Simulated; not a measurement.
Level of theory: DFT PBE, scalar-relativistic, plane waves, PAW. Settings: cutoff 420 eV, Γ-centred meshes spaced at most about 0.3 Å⁻¹, and about 0.25 Å⁻¹ or finer for metals (2π included), Gaussian smearing. No spin polarisation.

Each guess is relaxed in cell and atoms at zero pressure, on a coarse mesh first where it starts far from rest and then on a converged one. The steps can't lower the symmetry of the start, but it can rise. Energies are static (0 K, no zero-point motion).

Two unrelaxed guesses for Cd3TeS2:

A.

```cif
data_structure
_symmetry_space_group_name_H-M 'P6/mmm'
_symmetry_Int_Tables_number 191
_cell_length_a 5.8970
_cell_length_b 5.8970
_cell_length_c 6.0145
_cell_angle_alpha 90.000
_cell_angle_beta 90.000
_cell_angle_gamma 120.000
_cell_volume 181.13
loop_
_atom_site_label
_atom_site_type_symbol
_atom_site_symmetry_multiplicity
_atom_site_Wyckoff_symbol
_atom_site_fract_x
_atom_site_fract_y
_atom_site_fract_z
_atom_site_occupancy
Cd1 Cd 3 f 0.50000 0.00000 0.00000 1
Te1 Te 1 b 0.00000 0.00000 0.50000 1
S1 S 2 d 0.33333 0.66667 0.50000 1
```

B.

```cif
data_structure
_symmetry_space_group_name_H-M 'P4/mmm'
_symmetry_Int_Tables_number 123
_cell_length_a 3.7523
_cell_length_b 3.7523
_cell_length_c 12.5433
_cell_angle_alpha 90.000
_cell_angle_beta 90.000
_cell_angle_gamma 90.000
_cell_volume 176.61
loop_
_atom_site_label
_atom_site_type_symbol
_atom_site_symmetry_multiplicity
_atom_site_Wyckoff_symbol
_atom_site_fract_x
_atom_site_fract_y
_atom_site_fract_z
_atom_site_occupancy
Cd1 Cd 1 a 0.00000 0.00000 0.00000 1
Cd2 Cd 2 g 0.00000 0.00000 0.71455 1
Te1 Te 1 d 0.50000 0.50000 0.50000 1
S1 S 2 h 0.50000 0.50000 0.84736 1
```

Question: Which guess leads to the lower structure, and by how much?

Answer: A ends lower, by 79 meV/atom. A: P6/mmm at 30.2 Å³/atom → P6/mmm at 25.2 Å³/atom; B: P4/mmm at 29.4 Å³/atom → P4/mmm at 22.4 Å³/atom. Counting S or Te atoms around Cd (for each partner element, those within 1.25 times its shortest distance or 1.15 times the sum of covalent radii, where it is the nearest in units of that sum or under 1.3; the shortest distance is added where it exceeds 1.18 times the sum of covalent radii; a slash parts the counts of unlike sites), the end of A has Cd 4 and the end of B has Cd 8/8 from 3.0 Å. End of A. Conventional cell: a = 7.014 Å, c = 3.548 Å. Cd has 4 S at 2.69 Å, 6 Cd at 3.51–3.55 Å and 4 Te at 3.93 Å; Te has 2 Te at 3.55 Å, 12 Cd at 3.93 Å and 6 S at 4.05 Å; around S lie 6 Cd at 2.69 Å, 2 S at 3.55 Å, 3 Te at 4.05 Å and 3 S at 4.05 Å. End of B. Conventional cell: a = 3.460 Å, c = 11.222 Å. Cd on a site of symmetry 4/mmm is surrounded by 8 S at 3.02 Å, 2 Cd at 3.20 Å and 4 Cd at 3.46 Å; Te has 8 Cd at 3.44 Å, 4 Te at 3.46 Å and 2 S at 3.84 Å; S is surrounded by 4 Cd at 2.83 Å, 4 Cd at 3.02 Å, 5 S at 3.46–3.53 Å and 1 Te at 3.84 Å; 1 more site not described.

Ends held by symmetry can be saddle points. Neither end is the lowest form computed: that has Te and S ordered on rock salt sites, space group P-3m1 (No. 164) and lies 0.31 eV/atom below the better end. Spin–orbit coupling, which can matter for Te, is left out. Some types were kept out of the candidates beforehand, so the set may lack a known form.
